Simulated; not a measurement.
**HfTiO4: the band gap up the ladder of functionals**

The task here is to estimate one member of a computed series from the others.

The runs shown are made with an electronic-structure code. PAW datasets, plane waves. The calculation is spin-unpolarised, and the structure need not be a phase that has been made.

### Starting point

The cell was relaxed beforehand with r2SCAN.

It is tetragonal, P-4m2 (No. 115); a = 3.479 Å, c = 5.190 Å in the conventional setting, 10.47 Å³ an atom. Near Ti stand 4 O at 1.95 Å; near Hf stand 4 O at 2.00 Å; near O stand 2 Ti at 1.95 Å; near O stand 2 Hf at 2.00 Å.

Coordinates:

```cif
data_structure
_symmetry_space_group_name_H-M 'P-4m2'
_symmetry_Int_Tables_number 115
_cell_length_a 3.4787
_cell_length_b 3.4787
_cell_length_c 5.1898
_cell_angle_alpha 90.000
_cell_angle_beta 90.000
_cell_angle_gamma 90.000
_cell_volume 62.80
loop_
_atom_site_label
_atom_site_type_symbol
_atom_site_symmetry_multiplicity
_atom_site_Wyckoff_symbol
_atom_site_fract_x
_atom_site_fract_y
_atom_site_fract_z
_atom_site_occupancy
Ti1 Ti 1 c 0.50000 0.50000 0.50000 1
Hf1 Hf 1 a 0.00000 0.00000 0.00000 1
O1 O 2 g 0.50000 0.00000 0.66934 1
O2 O 2 g 0.00000 0.50000 0.80943 1
```

The first run:

Input file input.yaml:

```yaml
crystal:
  lattice:
    - [3.47866793, 0.0, 0.0]
    - [0.0, 3.47866793, 0.0]
    - [0.0, 0.0, 5.1897939934]
  atoms:
    - { symbol: Ti, position: [0.5, 0.5, 0.5] }
    - { symbol: Hf, position: [0.0, 0.0, 0.0] }
    - { symbol: O, position: [0.5, 0.0, 0.66934385] }
    - { symbol: O, position: [0.0, 0.5, 0.8094342208] }
    - { symbol: O, position: [0.0, 0.5, 0.33065615] }
    - { symbol: O, position: [0.5, 0.0, 0.1905657792] }
kpoints:
  mp_grid: { grid: [8, 8, 6] }
  band_path:
    path:
      - [[0.0, 0.0, 0.0], [4.977131621029e-53, 0.5, 4.749841455514e-69], [0.5, 0.5, 1.04939268974e-33], [0.0, 0.0, 0.0], [1.144916920931e-50, -1.139556844981e-85, 0.5], [1.144916920931e-50, 0.5, 0.5], [0.5, 0.5, 0.5], [1.144916920931e-50, -1.139556844981e-85, 0.5]]
      - [[4.977131621029e-53, 0.5, 4.749841455514e-69], [1.144916920931e-50, 0.5, 0.5]]
      - [[0.5, 0.5, 1.04939268974e-33], [0.5, 0.5, 0.5]]
    npoints: 10
hamiltonian:
  xc: pbe
scf:
  occupations: { method: fermi_dirac, width: 0.02 }
  n_extra_bands: 5
output:
  forces: true
  stress: true
  eigenvalues: true
```

Started as:

```bash
$ dft run input.yaml --threads 4 --pin off --max-ram 6451MiB --backend cpu --events-out ev --progress --plain --runs-dir out
```

Among the steps run: PBE bands along the symmetry lines; r2SCAN at the same geometry; HSE06; Single point with PBE+SOC; PBE0.

One of the session's tables, all rows but one given; the rest of the session is left out.

```
  level  gap (eV)
    PBE      2.43
 r2SCAN      2.81
  HSE06         ?
PBE+SOC      2.43
   PBE0      4.71
```

Estimate the missing values for HSE06.

**Answer.** gap (eV): 3.96. In the column «gap (eV)» it lies between r2SCAN (2.81) and PBE0 (4.71).

Meshes: PBE 8×8×6, r2SCAN 8×8×6, HSE06 4×4×4, PBE+SOC 8×8×6, PBE0 4×4×4

PBE+SOC gives the least gap, 2.43 eV, and PBE0 the largest, 4.71 eV. Against HSE06, PBE is short by 1.53 eV, at 61 % of it, and r2SCAN 71 %. PBE0 lies 0.75 eV above HSE06, which differs from it by screening the long-range exchange.

To keep in mind: Warnings in the runs' records: stress exchange threshold loose, stress scf threshold loose.

Timing: 5 timed runs behind this (inputs of 6 atoms) took 4.9 to 39 s of wall time each (median 28 s), on 4 threads of Arm Neoverse V2. Of these: PBE band structure, 4.9 s; r2SCAN single point, 8.5 s; HSE06 single point, 38 s; PBE0 single point, 39 s. Each time covers all that its run computed. The hosts were shared, and the program was a development build.
